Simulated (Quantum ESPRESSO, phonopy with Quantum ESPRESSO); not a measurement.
## SiC (P6_3mc): a volume series of phonon spectra

Which modes of SiC drive its thermal expansion?

Method: DFT PBE, scalar-relativistic, plane waves, GBRV ultrasoft pseudopotentials, in Quantum ESPRESSO 7.5.

Report form: the programs' logs are mostly left out.

**1. Set-up**

It takes space group P6_3mc (No. 186, hexagonal). The conventional cell has a = 3.076 Å, b = 3.076 Å, c = 5.048 Å, α = 90.00°, β = 90.00°, γ = 120.00°. Si has 4 C at 1.87 to 1.94 Å nearest. Nearest to C lie 4 Si at 1.87 to 1.94 Å. Farther neighbours are not listed.

Coordinates:

```cif
data_structure
_symmetry_space_group_name_H-M 'P 1'
_symmetry_Int_Tables_number 1
_cell_length_a 3.0760
_cell_length_b 3.0760
_cell_length_c 5.0480
_cell_angle_alpha 90.000
_cell_angle_beta 90.000
_cell_angle_gamma 120.000
_cell_volume 41.36
loop_
_atom_site_label
_atom_site_type_symbol
_atom_site_fract_x
_atom_site_fract_y
_atom_site_fract_z
_atom_site_occupancy
Si1 Si 0.33333 0.66667 0.00000 1
Si2 Si 0.66667 0.33333 0.50000 1
C3 C 0.33333 0.66667 0.38500 1
C4 C 0.66667 0.33333 0.88500 1
```

**2. Probe on a coarse mesh**

Before spending time, one coarse run tells the gap and the pressure of the starting cell.

File probe.in:

```
&CONTROL
  calculation = 'scf'
  prefix      = 'x'
  outdir      = './tmp'
  pseudo_dir  = './pseudo'
  tprnfor     = .true.
  tstress     = .true.
  verbosity   = 'high'
/
&SYSTEM
  ibrav       = 0
  nat         = 4
  ntyp        = 2
  ecutwfc     = 45.0
  ecutrho     = 270.0
  occupations = 'smearing'
  smearing    = 'gaussian'
  degauss     = 0.01
/
&ELECTRONS
  conv_thr         = 1.0d-07
  mixing_beta      = 0.7
  electron_maxstep = 100
/
ATOMIC_SPECIES
 Si     28.0850  Si.upf
 C      12.0110  C.upf
CELL_PARAMETERS angstrom
     3.076000000    0.000000000    0.000000000
    -1.538000000    2.663894142    0.000000000
     0.000000000    0.000000000    5.048000000
ATOMIC_POSITIONS crystal
 Si     0.333333333   0.666666667   0.000000000
 Si     0.666666667   0.333333333   0.500000000
 C      0.333333333   0.666666667   0.385000000
 C      0.666666667   0.333333333   0.885000000
K_POINTS automatic
 6 6 4 0 0 0
```

Run with:

```
$ OMP_NUM_THREADS=1 mpirun -n 8 pw.x -nk 8 -in probe.in > probe.out
```

Wall time 2 s (8 MPI ranks of Arm Neoverse V2, shared host).

A gap read on the k-mesh alone can miss the band edges.

Numbers from this step:

| Item | Value |
| --- | --- |
| volume per atom | 10.34 Å³ |
| pressure | 3.448 GPa |
| gap on the k-mesh | 2.329 eV |

Force by atom:

```csv
atom,x (eV/Å),y (eV/Å),z (eV/Å),size
Si1,0.000,0.000,0.746,0.746
Si2,0.000,0.000,0.746,0.746
C3,0.000,0.000,-0.746,0.746
C4,0.000,0.000,-0.746,0.746
```

The start is under 3.4 GPa at this level and looks like an insulator or semiconductor on this mesh.

**3. Finding the static equilibrium**

The vibrations must be taken about the equilibrium of this functional, not about the starting cell, so the structure is relaxed.

File relax.in:

```
&CONTROL
  calculation   = 'vc-relax'
  prefix        = 'x'
  outdir        = './tmp'
  pseudo_dir    = './pseudo'
  tprnfor       = .true.
  tstress       = .true.
  forc_conv_thr = 2.0d-05
  etot_conv_thr = 1.0d-07
  nstep         = 40
/
&SYSTEM
  ibrav       = 0
  nat         = 4
  ntyp        = 2
  ecutwfc     = 45.0
  ecutrho     = 270.0
  occupations = 'fixed'
  nbnd        = 10
/
&ELECTRONS
  conv_thr         = 1.0d-11
  mixing_beta      = 0.7
  electron_maxstep = 100
/
&IONS
/
&CELL
  press_conv_thr = 0.1
/
ATOMIC_SPECIES
 Si     28.0850  Si.upf
 C      12.0110  C.upf
CELL_PARAMETERS angstrom
     3.076000000    0.000000000    0.000000000
    -1.538000000    2.663894142    0.000000000
     0.000000000    0.000000000    5.048000000
ATOMIC_POSITIONS crystal
 Si     0.333333333   0.666666667   0.000000000
 Si     0.666666667   0.333333333   0.500000000
 C      0.333333333   0.666666667   0.385000000
 C      0.666666667   0.333333333   0.885000000
K_POINTS automatic
 12 12 6 0 0 0
```

Run with:

```
$ OMP_NUM_THREADS=1 mpirun -n 8 pw.x -nk 8 -in relax.in > relax.out
```

Wall time 17 s (8 MPI ranks); 2.3 min of CPU time.

The steps of the relaxation:

```
step  energy less that of the first step (eV)  largest force (eV/Å)  volume (Å³)
   1                                   0.0000                0.7535        41.36
   2                                  -0.0369                0.1873        42.10
   3                                  -0.0414                0.0377        42.01
   4                                  -0.0421                0.0022        41.97
   5                                  -0.0421                0.0001        41.96
   6                                  -0.0425                0.0003        41.96
```

```csv
"conventional cell, symmetrised",before,after,change
a (Å),3.076,3.091,+0.5 %
b (Å),3.076,3.091,+0.5 %
c (Å),5.048,5.072,+0.5 %
volume (Å³/atom),10.34,10.49,+1.5 %
```

The atoms that moved most (Å, as changes of fractional coordinates times the final cell):

| atom | dx | dy | dz | length |
| --- | --- | --- | --- | --- |
| C3 | 0.000 | 0.000 | -0.023 | 0.023 |
| Si1 | 0.000 | 0.000 | 0.023 | 0.023 |
| Si2 | 0.000 | 0.000 | 0.023 | 0.023 |
| C4 | 0.000 | 0.000 | -0.023 | 0.023 |

Numbers from this step:

| Property | Result |
| --- | --- |
| volume per atom | 10.49 Å³ |
| pressure | 0.006000 GPa |
| gap on the k-mesh | 2.311 eV |

After the last step pw.x solved the final cell once more on a basis chosen for it, which moves the energy without moving the atoms.

**4. Ground state at this cell**

A tight ground state at this cell gives the energy of this member; its pressure is the stress at this cutoff, which can carry an offset from the finite basis.

File scf.in:

```
&CONTROL
  calculation = 'scf'
  prefix      = 'x'
  outdir      = './tmp'
  pseudo_dir  = './pseudo'
  tprnfor     = .true.
  tstress     = .true.
/
&SYSTEM
  ibrav       = 0
  nat         = 4
  ntyp        = 2
  ecutwfc     = 45.0
  ecutrho     = 270.0
  occupations = 'fixed'
  nbnd        = 10
/
&ELECTRONS
  conv_thr         = 1.0d-12
  mixing_beta      = 0.7
  electron_maxstep = 100
/
ATOMIC_SPECIES
 Si     28.0850  Si.upf
 C      12.0110  C.upf
CELL_PARAMETERS angstrom
     3.090798862    0.000000000    0.000000000
    -1.545399431    2.676710332    0.000000000
     0.000000000    0.000000000    5.072371834
ATOMIC_POSITIONS crystal
 Si     0.333333333   0.666666667   0.004583523
 Si     0.666666667   0.333333333   0.504583523
 C      0.333333333   0.666666667   0.380416477
 C      0.666666667   0.333333333   0.880416477
K_POINTS automatic
 12 12 6 0 0 0
```

Run with:

```
$ OMP_NUM_THREADS=1 mpirun -n 8 pw.x -nk 8 -in scf.in > scf.out
```

Wall time 4.7 s (8 MPI ranks); 36 s of CPU time.

On a basis chosen for the relaxed cell the pressure is 0.0060 GPa, small enough for phonons.

**5. Zone-centre response**

In a polar crystal the Born charges and ε∞ give the long-range dipole term that a finite supercell misses. They are those of this k-mesh and were not tested on a denser one; where the gap is small they converge slowly, and the LO modes with them.

File ph.in:

```
phonons
&INPUTPH
  prefix = 'x'
  outdir = './tmp'
  fildyn = 'x.dyn'
  tr2_ph = 1.0d-18
  epsil  = .true.
/
0.000000000 0.000000000 0.000000000
```

scf.in is that of step 4.

Run with:

```
$ OMP_NUM_THREADS=1 mpirun -n 8 ph.x -nk 8 -in ph.in > ph.out
```

The job ended after 1.7 min (8 MPI ranks; 14 min of CPU time).

ε∞:

```
6.94 0.00 0.00
0.00 6.94 0.00
0.00 0.00 7.30
```

Born charge (rows field, columns displacement), before the sum rule (e), principal values of the symmetric part by kind of site:

```csv
atom,atoms with these values,low,middle,high,mean
Si1,2,2.67,2.67,2.87,2.74
C3,2,-2.87,-2.67,-2.67,-2.74
```

In full for C3:

```
-2.67  0.00  0.00
 0.00 -2.67  0.00
 0.00  0.00 -2.87
```

The Born charges sum to zero within 0.0034 e; the rest is removed before use. Acoustic frequencies in this log differ from zero by the error of the sum rule, which ph.x does not impose.

**6. Forces on a displaced cell**

One atom (for the harmonic constants) or a pair of atoms (for the cubic ones) is moved by a few hundredths of an ångström; the forces on all atoms give a column of force constants. The threshold is tight because the forces are small.

System of this step: SiC. The cell holds 32 atoms: 16 Si and 16 C. Cell: a = 6.182 Å, b = 6.182 Å, c = 10.145 Å, α = 90.0°, β = 90.0°, γ = 120.0°. It derives from SiC, repeated 2×2×2.

File disp-00001.in:

```
&CONTROL
  calculation = 'scf'
  prefix      = 'x'
  outdir      = './tmp'
  pseudo_dir  = './pseudo'
  tprnfor     = .true.
  disk_io     = 'none'
/
&SYSTEM
  ibrav       = 0
  nat         = 32
  ntyp        = 2
  ecutwfc     = 45.0
  ecutrho     = 270.0
  occupations = 'fixed'
  nbnd        = 66
/
&ELECTRONS
  conv_thr         = 1.0d-11
  mixing_beta      = 0.7
  electron_maxstep = 100
/
ATOMIC_SPECIES
 Si     28.0850  Si.upf
 C      12.0110  C.upf
CELL_PARAMETERS angstrom
     6.181597723    0.000000000    0.000000000
    -3.090798862    5.353420664    0.000000000
     0.000000000    0.000000000   10.144743668
ATOMIC_POSITIONS crystal
 Si     0.168350207   0.333333333   0.003975302
 Si     0.666666667   0.333333333   0.002291762
 Si     0.166666667   0.833333333   0.002291762
 Si     0.666666667   0.833333333   0.002291762
 Si     0.166666667   0.333333333   0.502291762
 Si     0.666666667   0.333333333   0.502291762
 Si     0.166666667   0.833333333   0.502291762
 Si     0.666666667   0.833333333   0.502291762
[... 20 atom lines left out ...]
 C      0.333333333   0.166666667   0.940208238
 C      0.833333333   0.166666667   0.940208238
 C      0.333333333   0.666666667   0.940208238
 C      0.833333333   0.666666667   0.940208238
K_POINTS automatic
 4 4 2 0 0 0
```

Run with:

```
$ OMP_NUM_THREADS=1 mpirun -n 2 pw.x -nk 2 -in disp-00001.in > disp-00001.out
```

Run time: 8.4 min. Hardware: 2 MPI ranks.

Numbers from this step:

- gap on the k-mesh: 2.547 eV

Force (size) by element, in eV/Å:

```csv
element,atoms,mean,spread (r.m.s.),least,largest
Si,16,0.059,0.114,0.004,0.495
C,16,0.036,0.051,0.002,0.168
```

The atoms with the largest values:

| atom | x, y, z (Å) | force (eV/Å) |
| --- | --- | --- |
| Si1 | 0.01, 1.78, 0.04 | -0.256, 0.003, -0.424 |
| C17 | 0.00, 1.78, 1.93 | 0.028, 0.000, 0.166 |
| C30 | 4.64, 0.89, 9.54 | 0.110, 0.050, 0.087 |
| C31 | 0.00, 3.57, 9.54 | 0.023, -0.046, 0.066 |
| Si2 | 3.09, 1.78, 0.02 | 0.055, -0.018, -0.030 |
| Si4 | 1.55, 4.46, 0.02 | -0.014, 0.040, -0.040 |
| C29 | 1.55, 0.89, 9.54 | 0.035, -0.007, 0.044 |
| Si9 | 1.55, 0.89, 2.56 | 0.034, -0.017, 0.035 |

At this level the gap is 2.55 eV on the k-mesh of the self-consistent run, which can miss the band edges.

**7. A displaced supercell**

disp-00002.in, as its differences from disp-00001.in of step 6:

```diff
@@ -30,3 +30,3 @@
 ATOMIC_POSITIONS crystal
- Si     0.168350207   0.333333333   0.003975302
+ Si     0.164983127   0.333333333   0.000608222
  Si     0.666666667   0.333333333   0.002291762
```

Run with:

```
$ OMP_NUM_THREADS=1 mpirun -n 2 pw.x -nk 2 -in disp-00002.in > disp-00002.out
```

It took 8.5 min on 2 MPI ranks.

**8. Lattice dynamics at this volume, V/V0 1**

This step: DFT PBE, scalar-relativistic, plane waves, GBRV ultrasoft pseudopotentials (phonopy with Quantum ESPRESSO 4.10.0 / 7.5).

Elapsed: 8.8 min, on 8 threads.

Numbers from this step:

| Quantity | Value |
| --- | --- |
| point group | 6mm |
| highest frequency | 945.9 cm⁻¹ |
| Debye temperature from the second moment | 1153 K |
| lowest frequency on the path | -1.5 cm⁻¹ |
| zero-point energy | 0.4311 eV/cell |

Phonopy, LO-TO term from ph.x's tensors. Phonon branches along the path, in cm⁻¹:

```
    point  branch 1  branch 2  branch 3  branch 4  branch 9  branch 10  branch 11  branch 12
        Γ        -1         0         1       257       751        780        817        946
  halfway       176       209       314       336       756        769        809        909
        M       258       337       358       430       755        766        825        836
  halfway       326       350       397       430       772        773        815        822
        K       382       382       410       473       791        794        798        798
  halfway       228       237       350       365       755        773        808        893
        Γ        -2         0         2       257       751        780        817        946
  halfway       108       108       209       242       774        774        845        925
        A       193       193       193       193       761        761        891        891
  halfway       263       263       307       307       761        761        862        862
        L       319       319       320       320       767        767        812        812
  halfway       295       295       398       398       763        763        800        800
        H       288       288       465       465       772        772        783        783
  halfway       295       295       312       312       761        761        852        852
        A       193       193       193       193       761        761        891        891
jump to L       319       319       320       320       767        767        812        812
  halfway       279       320       349       374       753        767        818        828
        M       258       337       358       430       755        766        825        836
jump to H       288       288       465       465       772        772        783        783
  halfway       328       328       431       476       786        789        789        789
        K       382       382       410       473       791        794        798        798
```

Harmonic. Thermo, by row:

| T (K) | F_vib (meV/atom) | S (J/mol-atom/K) | C_V (J/mol-atom/K) |
| --- | --- | --- | --- |
| 0 | 107.8 | 0 | 0 |
| 50 | 107.8 | 0.089 | 0.306 |
| 100 | 107.6 | 0.845 | 2.411 |
| 150 | 106.8 | 2.383 | 5.431 |
| 200 | 105 | 4.374 | 8.539 |
| 250 | 102.2 | 6.593 | 11.39 |
| 300 | 98.17 | 8.891 | 13.81 |
| 350 | 92.97 | 11.17 | 15.77 |
| 400 | 86.61 | 13.39 | 17.33 |
| 450 | 79.12 | 15.5 | 18.57 |
| 500 | 70.56 | 17.51 | 19.55 |
| 550 | 60.99 | 19.41 | 20.33 |
| 600 | 50.46 | 21.21 | 20.97 |
| 650 | 39.02 | 22.91 | 21.48 |
| 700 | 26.73 | 24.52 | 21.91 |
| 750 | 13.63 | 26.04 | 22.26 |
| 800 | -0.24 | 27.49 | 22.56 |
| 850 | -14.85 | 28.86 | 22.81 |
| 900 | -30.15 | 30.17 | 23.03 |
| 950 | -46.11 | 31.42 | 23.21 |
| 1000 | -62.7 | 32.62 | 23.37 |

The modes has structure finer than the step of the table below, so its rows give means over 25 cm⁻¹, whole bins alone (the curve runs from -10 to 983 cm⁻¹). Peaks (cm⁻¹: height): C 758.0: 0.0793, 814.2: 0.0361; Si 296.0: 0.0214, 539.5: 0.0183, 758.0: 0.0217.

Phonopy on the run's constants, 21x21x11 mesh, Gaussian sigma 7.1 cm⁻¹. Modes against wavenumber; means over each step; values in 1/cm⁻¹/cell:

```csv
wavenumber (cm⁻¹),C,Si
25,2.4e-5,5.5e-5
50,7.6e-5,1.8e-4
75,1.9e-4,4.5e-4
100,3.3e-4,7.9e-4
125,5.0e-4,0.00124
150,7.6e-4,0.00192
175,0.00106,0.00279
200,0.00147,0.00401
225,0.00205,0.00585
250,0.00308,0.00930
275,0.00456,0.0153
300,0.00538,0.0201
325,0.00443,0.0176
350,0.00373,0.0157
375,0.00292,0.0129
400,0.00248,0.0119
425,0.00216,0.0116
450,0.00150,0.00812
475,0.00130,0.00594
500,0.00132,0.00673
525,0.00148,0.0129
550,0.00122,0.0176
575,6.0e-4,0.0123
600,9.7e-5,0.00196
625,3.8e-7,5.4e-6
650,0,0
675,0,0
700,1.9e-4,2.5e-5
725,0.0181,0.00342
750,0.0691,0.0179
775,0.0399,0.0106
800,0.0215,0.00207
825,0.0235,0.00236
850,0.0105,0.00192
875,0.00684,0.00181
900,0.00463,0.00152
925,0.00255,9.7e-4
950,3.9e-4,1.6e-4
```

No LO-TO term. The modes at Γ (shares of kinetic energy by element, %):

```csv
mode,frequency (cm⁻¹),symmetry,Si %,C %
1,0.0,-,70,30
2,0.0,-,70,30
3,0.0,-,70,30
4,256.6,E2,74,26
5,256.6,E2,74,26
6,585.4,B1,100,0
7,744.6,E2,26,74
8,744.6,E2,26,74
9,751.2,A1,30,70
10,779.8,E1,30,70
11,779.8,E1,30,70
12,817.0,B1,0,100
```

Displacements in mode 4 (256.6 cm⁻¹), the largest set to 1:
```
Si1 -0.21 -1.00  0.00
Si2  0.21  1.00  0.00
C3   0.19  0.91  0.00
C4  -0.19 -0.91  0.00
```

Displacements in mode 12 (817.0 cm⁻¹), the largest set to 1:
```
Si1  0.00  0.00  0.02
Si2  0.00  0.00 -0.02
C3   0.00  0.00  1.00
C4   0.00  0.00 -1.00
```

No mode is imaginary beyond numerical noise along the path.

The time given is that of the 4 pw.x runs on displaced cells behind this step.

**9. Relaxing at fixed volume, V/V0 1.015**

The volume is fixed at the new value while shape and atoms relax, so that only the volume differs between members of the series.

This step: DFT PBE, scalar-relativistic, plane waves, GBRV ultrasoft pseudopotentials (Quantum ESPRESSO 7.5).

System of this step: SiC. Symmetry: P6_3mc, No. 186, hexagonal system. Conventional cell: a = 3.106 Å, b = 3.106 Å, c = 5.098 Å, α = 90.00°, β = 90.00°, γ = 120.00°. Nearest to Si lie 4 C at 1.90 to 1.92 Å. Nearest to C lie 4 Si at 1.90 to 1.92 Å. Farther neighbours are not listed.

File relax.in:

```
&CONTROL
  calculation   = 'vc-relax'
  prefix        = 'x'
  outdir        = './tmp'
  pseudo_dir    = './pseudo'
  tprnfor       = .true.
  tstress       = .true.
  forc_conv_thr = 2.0d-05
  etot_conv_thr = 1.0d-07
  nstep         = 40
/
&SYSTEM
  ibrav       = 0
  nat         = 4
  ntyp        = 2
  ecutwfc     = 45.0
  ecutrho     = 270.0
  occupations = 'fixed'
  nbnd        = 10
/
&ELECTRONS
  conv_thr         = 1.0d-11
  mixing_beta      = 0.7
  electron_maxstep = 100
/
&IONS
/
&CELL
  press_conv_thr = 0.1
  cell_dofree    = 'shape'
/
ATOMIC_SPECIES
 Si     28.0850  Si.upf
 C      12.0110  C.upf
CELL_PARAMETERS angstrom
     3.106176224    0.000000000    0.000000000
    -1.553088112    2.690027518    0.000000000
     0.000000000    0.000000000    5.097607930
ATOMIC_POSITIONS crystal
 Si     0.333333333   0.666666667   0.004583523
 Si     0.666666667   0.333333333   0.504583523
 C      0.333333333   0.666666667   0.380416477
 C      0.666666667   0.333333333   0.880416477
K_POINTS automatic
 12 12 6 0 0 0
```

Run with:

```
$ OMP_NUM_THREADS=1 mpirun -n 8 pw.x -nk 8 -in relax.in > relax.out
```

Elapsed: 10 s, on 8 MPI ranks; 81 s of CPU time.

Little changed from the start: no atom moved by 0.005 Å and no cell edge by 0.1 %.

After the last step pw.x solved the final cell once more on a basis chosen for it, which moves the energy without moving the atoms.

**10. Ground state at this cell, V/V0 1.015**

File scf.in:

```
&CONTROL
  calculation = 'scf'
  prefix      = 'x'
  outdir      = './tmp'
  pseudo_dir  = './pseudo'
  tprnfor     = .true.
  tstress     = .true.
/
&SYSTEM
  ibrav       = 0
  nat         = 4
  ntyp        = 2
  ecutwfc     = 45.0
  ecutrho     = 270.0
  occupations = 'fixed'
  nbnd        = 10
/
&ELECTRONS
  conv_thr         = 1.0d-12
  mixing_beta      = 0.7
  electron_maxstep = 100
/
ATOMIC_SPECIES
 Si     28.0850  Si.upf
 C      12.0110  C.upf
CELL_PARAMETERS angstrom
     3.106042411    0.000000000    0.000000000
    -1.553021206    2.689911634    0.000000000
     0.000000000    0.000000000    5.098047162
ATOMIC_POSITIONS crystal
 Si     0.333333333   0.666666667   0.004571411
 Si     0.666666667   0.333333333   0.504571411
 C      0.333333333   0.666666667   0.380428589
 C      0.666666667   0.333333333   0.880428589
K_POINTS automatic
 12 12 6 0 0 0
```

Run with:

```
$ OMP_NUM_THREADS=1 mpirun -n 8 pw.x -nk 8 -in scf.in > scf.out
```

Run time: 4.4 s. Hardware: 8 MPI ranks.

At this level the gap is 2.34 eV on the k-mesh of the self-consistent run, which can miss the band edges.

**11. Born charges and dielectric tensor**

ph.in is that of step 5.

scf.in is that of step 10.

Run with:

```
$ OMP_NUM_THREADS=1 mpirun -n 8 ph.x -nk 8 -in ph.in > ph.out
```

Elapsed: 1.7 min, on 8 MPI ranks; 13 min of CPU time.

ε∞:

```
6.98 0.00 0.00
0.00 6.98 0.00
0.00 0.00 7.34
```

The Born charges sum to zero within 0.0034 e; the rest is removed before use. Acoustic frequencies in this log differ from zero by the error of the sum rule, which ph.x does not impose.

**12. Forces on a displaced cell**

System of this step: SiC. The cell holds 32 atoms: 16 Si and 16 C. Cell: a = 6.212 Å, b = 6.212 Å, c = 10.196 Å, α = 90.0°, β = 90.0°, γ = 120.0°. It derives from SiC, repeated 2×2×2.

File disp-00001.in:

```
&CONTROL
  calculation = 'scf'
  prefix      = 'x'
  outdir      = './tmp'
  pseudo_dir  = './pseudo'
  tprnfor     = .true.
  disk_io     = 'none'
/
&SYSTEM
  ibrav       = 0
  nat         = 32
  ntyp        = 2
  ecutwfc     = 45.0
  ecutrho     = 270.0
  occupations = 'fixed'
  nbnd        = 66
/
&ELECTRONS
  conv_thr         = 1.0d-11
  mixing_beta      = 0.7
  electron_maxstep = 100
/
ATOMIC_SPECIES
 Si     28.0850  Si.upf
 C      12.0110  C.upf
CELL_PARAMETERS angstrom
     6.212084823    0.000000000    0.000000000
    -3.106042411    5.379823267    0.000000000
     0.000000000    0.000000000   10.196094324
ATOMIC_POSITIONS crystal
 Si     0.168341786   0.333333333   0.003960825
 Si     0.666666667   0.333333333   0.002285706
 Si     0.166666667   0.833333333   0.002285706
 Si     0.666666667   0.833333333   0.002285706
 Si     0.166666667   0.333333333   0.502285706
 Si     0.666666667   0.333333333   0.502285706
 Si     0.166666667   0.833333333   0.502285706
 Si     0.666666667   0.833333333   0.502285706
[... 20 atom lines left out ...]
 C      0.333333333   0.166666667   0.940214294
 C      0.833333333   0.166666667   0.940214294
 C      0.333333333   0.666666667   0.940214294
 C      0.833333333   0.666666667   0.940214294
K_POINTS automatic
 4 4 2 0 0 0
```

Run with:

```
$ OMP_NUM_THREADS=1 mpirun -n 2 pw.x -nk 2 -in disp-00001.in > disp-00001.out
```

The job ended after 8.8 min (2 MPI ranks; 18 min of CPU time).

**13. Lattice dynamics at this volume, V/V0 1.015**

This step: DFT PBE, scalar-relativistic, plane waves, GBRV ultrasoft pseudopotentials (phonopy with Quantum ESPRESSO 4.10.0 / 7.5).

It took 9.1 min on 8 threads; 71 min of CPU time.

No mode is imaginary beyond numerical noise along the path. The highest zone-centre mode (no LO–TO term) moved by -1.7 % for a volume change of +1.5 %.

The time given is that of the 4 pw.x runs on displaced cells behind this step.

(Continued in part 2 of 3.)

[Logs are printed without paths, hosts, clocks, repeated set-up lines and the standing remarks that a program may print on its own settings, such as how far it seeks lower states.]

[Hosts, paths, dates, database ids (printed as entryN), source tags and the programs' standing remarks are cut or masked in the printed files.]

[A step with changed settings may run another functional than the one named; its input shows which.]

[Of the runs on displaced cells, only some may be shown.]
